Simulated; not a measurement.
Na2Te (antifluorite): G0W0 against its settings

Na2Te (antifluorite), relaxed with r2SCAN; one-shot G0W0 without spin-orbit coupling. Spin-unpolarised throughout; all numbers are computed.

```
Te Na
1.0
     0.00000    3.63908    3.63908
     3.63908    0.00000    3.63908
     3.63908    3.63908    0.00000
Te Na
1 2
Direct
  0.00000 0.00000 0.00000
  0.25000 0.25000 0.25000
  0.75000 0.75000 0.75000
```

Gaps are read over the mesh points alone. G0W0 values are finite-basis, finite-mesh values.

| start | potentials | frequency model | mesh | empty bands | screening cutoff (eV) | Kohn-Sham gap (eV) | G0W0 gap (eV) | rough cost |
| --- | --- | --- | --- | --- | --- | --- | --- | --- |
| PBE | PAW | contour deformation | 4×4×4 | 362 | 140 | 2.09 | 3.43 | 110 core-seconds |
| PBE | PAW | contour deformation | 4×4×4 | 666 | 210 | 2.09 | 3.46 | 8 core-minutes |
| HSE06 | PAW | contour deformation | 4×4×4 | 362 | 140 | 2.89 | 3.91 | 5 core-minutes |
| LDA | PAW | contour deformation | 4×4×4 | 362 | 140 | 1.87 | 3.28 | 2.1 core-minutes |
| r2SCAN | PAW | contour deformation | 4×4×4 | 362 | 140 | 2.67 | 3.79 | 110 core-seconds |
| PBE | PAW | Godby-Needs pole | 4×4×4 | 362 | 140 | 2.09 | 3.48 | 2.2 core-minutes |
| PBE | PAW | contour deformation | 4×4×4 | 156 | 80 | 2.09 | 3.34 | 21 core-seconds |
| PBE | norm-conserving | contour deformation | 4×4×4 | 362 | 140 | 2.08 | 3.40 | 4 core-minutes |

The quasiparticle gap on this mesh is 3.46 eV (direct at Γ), against 2.09 eV from PBE: +1.37 eV. Renormalisation factors Z lie between 0.74 and 0.80.

Raising bands and cutoff together moves the gap by +0.09 eV (80 to 140 eV), then +0.03 eV (140 to 210 eV); the last step is small, which bounds nothing strictly. Starting from HSE06 (2.89 eV against PBE's 2.09 eV) gives 3.91 eV, +0.48 eV from G0W0@PBE at the same screening cutoff. Starting from LDA (1.87 eV against PBE's 2.09 eV) gives 3.28 eV, -0.15 eV from G0W0@PBE at the same screening cutoff. Starting from r2SCAN (2.67 eV against PBE's 2.09 eV) gives 3.79 eV, +0.36 eV from G0W0@PBE at the same screening cutoff. The Godby-Needs plasmon pole differs from contour deformation by +0.05 eV. Norm-conserving potentials (wave cutoff 1197 eV against 420 eV) shift the quasiparticle gap by -0.03 eV and the PBE gap by -0.01 eV. r2SCAN runs take a wave cutoff of 500 eV.

Hardware for the timed runs behind this: 2 threads of Intel Xeon 6975P-C (Granite Rapids). The hosts were shared with other jobs. The program was a development build.
